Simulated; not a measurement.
Computed with an electronic-structure code, DFT PBE, scalar-relativistic, plane waves, PAW. All cells share a 420 eV cutoff and Γ-centred k meshes spaced at most about 0.3 Å⁻¹ (about 0.25 or finer for metals, 2π included). No spin polarisation.

All energies are static (0 K, no zero-point motion).

Compare these two cells of ZnCdSe4S2, each relaxed at this level.

A.

Space group P-4 (No. 81). a = 7.048 Å, b = 7.048 Å, c = 4.735 Å, α = 90.00°, β = 90.00°, γ = 90.00°
| atom | site | symmetry | x | y | z |
| --- | --- | --- | --- | --- | --- |
| Zn | 1a | -4.. | 0.0000 | 0.0000 | 0.0000 |
| Cd | 1c | -4.. | 0.5000 | 0.5000 | 0.0000 |
| Se | 4h | 1 | 0.1769 | 0.6946 | 0.1370 |
| S | 2g | 2.. | 0.0000 | 0.5000 | 0.8695 |

B.

Space group P-4m2 (No. 115). a = 4.480 Å, b = 4.480 Å, c = 12.116 Å, α = 90.00°, β = 90.00°, γ = 90.00°
```json
{"atom": "Zn", "site": "1a", "symmetry": "-4m2", "x": "0.0000", "y": "0.0000", "z": "0.0000"}
{"atom": "Cd", "site": "1b", "symmetry": "-4m2", "x": "0.5000", "y": "0.5000", "z": "0.0000"}
{"atom": "Se", "site": "2e", "symmetry": "2mm.", "x": "0.0000", "y": "0.0000", "z": "0.5907"}
{"atom": "Se", "site": "2f", "symmetry": "2mm.", "x": "0.5000", "y": "0.5000", "z": "0.5907"}
{"atom": "S", "site": "2g", "symmetry": "2mm.", "x": "0.0000", "y": "0.5000", "z": "0.1010"}
```

Question: Which is lower in energy, and by how much?

Answer: They are level within the accuracy (1 meV/atom apart, with A the lower in these runs). A has space group P-4 (No. 81), 29.4 Å³/atom and a gap of 0.57 eV on its mesh; B has space group P-4m2 (No. 115), 30.4 Å³/atom and no gap. B holds Se–Se pairs (shortest 2.20 Å); in A the shortest Se–Se distance is 3.71 Å. In A, Zn is surrounded by 4 Se at 2.57 Å; Cd is surrounded by 4 Se at 2.74 Å and 4 S at 3.58 Å; Se is surrounded by 1 S at 2.24 Å, 1 Zn at 2.57 Å and 1 Cd at 2.74 Å; S is surrounded by 2 Se at 2.24 Å, 2 Se at 3.13 Å, 2 Cd at 3.58 Å and 2 Zn at 3.58 Å. In B, Zn has 4 S at 2.55 Å and 4 Cd at 3.17 Å; around Cd lie 4 S at 2.55 Å and 4 Zn at 3.17 Å; Se on its first site has 1 Se at 2.20 Å; around S lie 2 Cd at 2.55 Å and 2 Zn at 2.55 Å; 1 more site not described. Both come from invented guesses. The lowest form computed isn't among them: it has space group Pm (No. 6), 27.4 Å³/atom and lies 38 meV/atom below the best shown.

The k mesh leaves some 4 meV/atom of noise in the energy of each metallic cell. No dispersion correction is applied, so the spacing and binding between layers, chains or molecules are poorly described (P-4, P-4m2), and this can change margins and order among such cells. Kohn–Sham gaps at this level usually fall short of measured ones. Cells relaxed within their symmetry can be saddle points. Some candidate types were left out of the draw beforehand, so a known form may be missing.
